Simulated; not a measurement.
Theory: DFT PBE, scalar-relativistic, plane waves, PAW. Settings: cutoff 420 eV, Γ-centred meshes spaced at most about 0.3 Å⁻¹, and about 0.25 Å⁻¹ or finer for metals (2π included), Gaussian smearing. No spin polarisation.

Temperature and zero-point effects are left out.

Compare these two cells of Nb3B5, each relaxed at this level.

1.

```yaml
crystal:
  lattice:
    - [5.40798, 0.00000, 0.00000]
    - [-2.70399, 4.68345, 0.00000]
    - [0.00000, 0.00000, 3.21523]
  atoms:
    - { symbol: Nb, position: [0.67538, 0.67538, 0.50000] }
    - { symbol: Nb, position: [0.32462, 0.00000, 0.50000] }
    - { symbol: Nb, position: [0.00000, 0.32462, 0.50000] }
    - { symbol: B, position: [0.00000, 0.65515, 0.00000] }
    - { symbol: B, position: [0.33333, 0.66667, 0.00000] }
    - { symbol: B, position: [0.34485, 0.34485, 0.00000] }
    - { symbol: B, position: [0.66667, 0.33333, 0.00000] }
    - { symbol: B, position: [0.65515, 0.00000, 0.00000] }
```

2.

```yaml
crystal:
  lattice:
    - [3.12127, 0.00000, 0.00000]
    - [-1.56063, 2.70310, 0.00000]
    - [0.00000, 0.00000, 9.64288]
  atoms:
    - { symbol: Nb, position: [0.00000, 0.00000, 0.15776] }
    - { symbol: Nb, position: [0.00000, 0.00000, 0.84224] }
    - { symbol: Nb, position: [0.00000, 0.00000, 0.50000] }
    - { symbol: B, position: [0.33333, 0.66667, 0.00000] }
    - { symbol: B, position: [0.33333, 0.66667, 0.32946] }
    - { symbol: B, position: [0.66667, 0.33333, 0.32387] }
    - { symbol: B, position: [0.33333, 0.66667, 0.67054] }
    - { symbol: B, position: [0.66667, 0.33333, 0.67613] }
```

Question: Which is lower in energy, and by how much?

Answer: Cell 1 is lower, by 60 meV/atom. Cell 1 has space group P-62m (No. 189), 10.2 Å³/atom and no gap on its mesh; cell 2 has space group P-6m2 (No. 187), 10.2 Å³/atom and no gap. Counting B atoms around Nb (those within 1.25 times the shortest such distance or 1.15 times the sum of covalent radii; a slash parts the counts of unlike sites), cell 1 has Nb 10 and cell 2 has Nb 9/12. Cell 1 and cell 2 both hold B–B nets. In cell 1, Nb has 10 B at 2.40–2.43 Å; B on a site of symmetry m2m has 2 B at 1.77 Å and 6 Nb at 2.40–2.42 Å; B on a site of symmetry -6 is surrounded by 3 B at 1.77 Å and 6 Nb at 2.43 Å. In cell 2, Nb on a site of symmetry 3m is surrounded by 9 B at 2.36–2.45 Å; Nb on a site of symmetry -6m2 is surrounded by 12 B at 2.44–2.48 Å; B on a site of symmetry -6m2 is surrounded by 6 Nb at 2.36 Å; 2 more sites not described. Both come from invented guesses.

Cells relaxed within their symmetry can be saddle points.
